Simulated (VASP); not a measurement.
# AlAs (P6_3mc) in VASP: single point with HSE06

Aim: the single point of AlAs with HSE06.

Everything below comes from runs of VASP 6.6.1. Logs are shortened: lines on timing, memory, paths and dates and some standing lists are left out, and cuts for length are marked.

### Step 1. The crystal as given

It takes space group P6_3mc (No. 186, hexagonal). The conventional cell has a = 4.007 Å, b = 4.007 Å, c = 6.584 Å, α = 90.00°, β = 90.00°, γ = 120.00°. Al (site symmetry 3m) is surrounded by 4 As at 2.46 to 2.47 Å. As (site symmetry 3m) has 4 Al at 2.46 to 2.47 Å as nearest neighbours.

The cell was built by a generator and needn't be a form met in nature.

### Step 2. Single point, HSE06

File POSCAR:

```
AlAs
1.0
    4.0069800228      0.0000000000      0.0000000000
   -2.0034900114      3.4701464922      0.0000000000
    0.0000000000      0.0000000000      6.5841379874
Al As
2 2
Direct
    0.3333333333      0.6666666667      0.0002552170
    0.6666666667      0.3333333333      0.5002552170
    0.3333333333      0.6666666667      0.3747447830
    0.6666666667      0.3333333333      0.8747447830
```

File INCAR.step1:

```
ALGO = Normal ; EDIFF = 1E-5
ENCUT = 520 ; GGA = PE
ISIF = 2 ; ISMEAR = 0
LASPH = True ; LREAL = False
LWAVE = True ; NBANDS = 16
NELM = 100 ; PREC = Accurate
SIGMA = 0.01
```

File INCAR.step2:

```
ALGO = Normal ; EDIFF = 1E-6
ENCUT = 520 ; GGA = PE
HFSCREEN = 0.2079 ; ISIF = 2
ISMEAR = 0 ; ISTART = 1
LASPH = True ; LCHARG = True
LELF = True ; LHFCALC = True
LREAL = False ; LVHAR = True
LWAVE = False ; NBANDS = 16
NELM = 100 ; PREC = Accurate
PRECFOCK = Normal ; SIGMA = 0.01
```

File KPOINTS:

```
k-points
0
Gamma
  6 6 4
```

Potentials or basis: VASP PAW PBE potentials, release 64 (Al, As).

Started as:

```
$ cat potpaw_PBE.64/Al/POTCAR potpaw_PBE.64/As/POTCAR > POTCAR
$ cp INCAR.step1 INCAR
$ mpirun -np 1 vasp_std > vasp.out
$ cp INCAR.step2 INCAR
$ mpirun -np 1 vasp_std > vasp.out
```

OUTCAR:

```text
EDIFF = 1E-6
   ENCUT = 520
   GGA = PE
   HFSCREEN = 0.2079
   ISIF = 2
   ISMEAR = 0
   ISTART = 1
   LASPH = True
   LHFCALC = True
   LREAL = False
   NELM = 100
   PREC = Accurate
   PRECFOCK = Normal

 ion  position               nearest neighbor table
   1  0.333  0.667  0.000-   4 2.46   4 2.46   4 2.46   3 2.47
   2  0.667  0.333  0.500-   3 2.46   3 2.46   3 2.46   4 2.47
   3  0.333  0.667  0.375-   2 2.46   2 2.46   2 2.46   1 2.47
   4  0.667  0.333  0.875-   1 2.46   1 2.46   1 2.46   2 2.47

  LATTYP: Found a hexagonal cell.
 ALAT       =     4.0069800228
 C/A-ratio  =     1.6431671608

  Lattice vectors:

 A1 = (   4.0069800228,   0.0000000000,   0.0000000000)
 A2 = (  -2.0034900114,   3.4701464922,   0.0000000000)
 A3 = (   0.0000000000,   0.0000000000,   6.5841379874)

Analysis of symmetry for initial positions (statically):
=====================================================================
 Subroutine PRICEL returns:
 Original cell was already a primitive cell.

 Routine SETGRP: Setting up the symmetry group for a
 hexagonal supercell.

 Subroutine GETGRP returns: Found 12 space group operations
 (whereof  6 operations were pure point group operations)
 out of a pool of 24 trial point group operations.

The static configuration has the point symmetry C_3v.
 The point group associated with its full space group is C_6v.

Analysis of symmetry for dynamics (positions and initial velocities):
=====================================================================
 Subroutine PRICEL returns:
 Original cell was already a primitive cell.

 Routine SETGRP: Setting up the symmetry group for a
 hexagonal supercell.

 Subroutine GETGRP returns: Found 12 space group operations
 (whereof  6 operations were pure point group operations)
 out of a pool of 24 trial point group operations.

The dynamic configuration has the point symmetry C_3v.
 The point group associated with its full space group is C_6v.

 Subroutine INISYM returns: Found 12 space group operations
 (whereof  6 operations are pure point group operations),
 and found     1 'primitive' translations

----------------------------------------------------------------------------------------

                                     Primitive cell

  volume of cell :      91.5512

[... 98 lines left out ...]
   PSTRESS=    0.0 pullay stress
   NELECT =      16.0000    total number of electrons
   NUPDOWN=      -1.0000    fix difference up-down
   EMIN   =  10.00;   EMAX   =-10.00  energy-range for DOS
   EFERMI =   0.00;   METHOD = LEGACY
   ISMEAR =     0;   SIGMA  =   0.01  broadening in eV -4-tet -1-fermi 0-gaus
   EFERMI_NEDOS =   21; number of points for ismear=-14 and -15
   IALGO  =     38    algorithm
   IMIX   =      1    mixing-type and parameters
     AMIX     =   0.40;   BMIX     =  1.00
     AMIX_MAG =   1.60;   BMIX_MAG =  1.00
  volume/ion in A,a.u.               =      22.89       154.45
  Fermi-wavevector in a.u.,A,eV,Ry     =   0.915293  1.729653 11.398437  0.837761
  Thomas-Fermi vector in A             =   2.040018
   LORBIT       =      0    0 simple, 1 ext, 2 COOP (PROOUT), +10 PAW based schemes
   GGA     = PE    functional components
   LHFCALC =     T    Hartree Fock is set to
   PRECFOCK=normal    Normal, Fast or Accurate (Low or Medium for compatibility)
   ENCUT4O =  -1.0   cutoff for four orbital integrals eV
   NKREDX  =     1    reduce k-point grid by
   NKREDY  =     1    reduce k-point grid by
   NKREDZ  =     1    reduce k-point grid by
   AEXX    =    0.2500 exact exchange contribution
   HFSCREEN=    0.2079 screening length (either q_TF or 0.3 A-1)
   HFSCREENC=   0.2079 screening length for correlation (either q_TF or 0.3 A-1)
   ENCUTFOCK=  -1.0 apply spherical cutoff to Coloumb kernel
   IVDW    =     0    specifies the selected vdW correction
   LEPSILON=     F    determine dielectric tensor
   LRPA    =     F    only Hartree local field effects (RPA)
 non-spin polarized calculation
 Gauss-broadening in eV      SIGMA  =   0.01
  energy-cutoff  :      520.00
  volume of cell :       91.55
 maximum number of plane-waves:      2539
 NGX is ok and might be reduce to    30
  NGX = 24; NGY = 24; NGZ = 40

 number of electron      16.0000000 magnetization

 Free energy of the ion-electron system (eV)
  ---------------------------------------------------
  ext. energy  EPLUGINS =         0.00000000
  ---------------------------------------------------
  free energy    TOTEN  =       -21.91684888 eV

  energy without entropy =      -21.91684888  energy(sigma->0) =      -21.91684888

 E-fermi :   3.5673     XC(G=0):  -7.5176

 val. band max:        3.4665295117   @ k =   0.0000   0.0000   0.0000
 cond. band min:       5.8751933705   @ k =   0.5000  -0.0000   0.0000
 fundamental gap:      2.4086638588
 Fermi energy:         3.5672715772

 k-point     1 :       0.0000    0.0000    0.0000
  band No.  band energies     occupation
      1      -9.6859      2.00000
      2      -8.1072      2.00000
      3      -2.7423      2.00000
      4       2.3962      2.00000
      5       2.3962      2.00000
      6       3.3279      2.00000
[... 376 lines left out ...]
      3      -2.4346      2.00000
      4      -2.4346      2.00000
      5      -0.2491      2.00000
      6      -0.2491      2.00000
[... 8 lines left out ...]
     15      11.8957      0.00000
     16      11.8957      0.00000

------------------------ aborting loop because EDIFF is reached ----------------------------------------

  FORCE on cell =-STRESS in cart. coord.  units (eV):
  Direction    XX          YY          ZZ          XY          YZ          ZX
  --------------------------------------------------------------------------------------
  -------------------------------------------------------------------------------------
  Total       -0.0237252     -0.0237252     -0.0562797      0.0000000      0.0000000      0.0000000
  in kB       -0.4151995     -0.4151995     -0.9849148      0.0000000      0.0000000      0.0000000
  external PRESSURE =      -0.6051046 kB  Pullay stress =       0.0000000 kB

 VOLUME and BASIS-vectors are now :
 -----------------------------------------------------------------------------
  energy-cutoff  :      520.00
  volume of cell :       91.55
      direct lattice vectors                 reciprocal lattice vectors
     4.006980023  0.000000000  0.000000000     0.249564509  0.144086136  0.000000000
    -2.003490011  3.470146492  0.000000000     0.000000000  0.288172272  0.000000000
     0.000000000  0.000000000  6.584137987     0.000000000  0.000000000  0.151880170

 POSITION                                       TOTAL-FORCE (eV/Angst)
 -----------------------------------------------------------------------------------
     -0.00000      2.31343      0.00168        -0.000000      0.000000     -0.008531
      2.00349      1.15672      3.29375         0.000000     -0.000000     -0.008531
     -0.00000      2.31343      2.46737        -0.000000     -0.000000      0.008531
      2.00349      1.15672      5.75944         0.000000      0.000000      0.008531
 -----------------------------------------------------------------------------------
    total drift:                               -0.000000     -0.000001      0.000255

  FREE ENERGIE OF THE ION-ELECTRON SYSTEM (eV)
  ---------------------------------------------------
  free  energy   TOTEN  =       -21.9168488752 eV

  energy  without entropy=      -21.9168488752  energy(sigma->0) =      -21.91684888
```

OSZICAR.step1:

```text
N       E                     dE             d eps       ncg     rms          rms(c)
DAV:   1     0.382773433924E+02    0.38277E+02   -0.57606E+03   672   0.805E+02
DAV:   2    -0.160087020300E+02   -0.54286E+02   -0.49459E+02   936   0.119E+02
DAV:   3    -0.191426879116E+02   -0.31340E+01   -0.31192E+01   920   0.297E+01
DAV:   4    -0.191755735068E+02   -0.32886E-01   -0.32882E-01   808   0.372E+00
DAV:   5    -0.191762900822E+02   -0.71658E-03   -0.71657E-03   984   0.554E-01    0.453E+00
DAV:   6    -0.187933927301E+02    0.38290E+00   -0.41744E-01   816   0.288E+00    0.261E+00
DAV:   7    -0.187262369176E+02    0.67156E-01   -0.25802E-01   872   0.224E+00    0.884E-01
DAV:   8    -0.187272338773E+02   -0.99696E-03   -0.15880E-02   768   0.663E-01    0.160E-01
DAV:   9    -0.187276911638E+02   -0.45729E-03   -0.72266E-04   848   0.158E-01    0.804E-02
DAV:  10    -0.187279854916E+02   -0.29433E-03   -0.46004E-04   792   0.114E-01    0.282E-02
DAV:  11    -0.187279796804E+02    0.58112E-05   -0.31134E-05   832   0.263E-02
   1 F= -.18727980E+02 E0= -.18727980E+02  d E =-.788844E-33
```

Wall time 26 min (1 thread of Intel Xeon 6975P-C (Granite Rapids), shared host); peak memory 0.35 GiB.

Results:

```
Free energy            : -21.9168 eV
Pressure               : -0.1 GPa
Largest force          : 0.009 eV/Å
Band gap on the k mesh : 2.41 eV, indirect (least direct gap 2.51 eV)
```

Forces in eV/Å, atoms in the order of the input:
```
Al   0.000  0.000 -0.009
Al   0.000  0.000 -0.009
As   0.000  0.000  0.009
As   0.000  0.000  0.009
```

Caveat: the PAW data sets were made with another functional, which shifts forces and pressure a little.
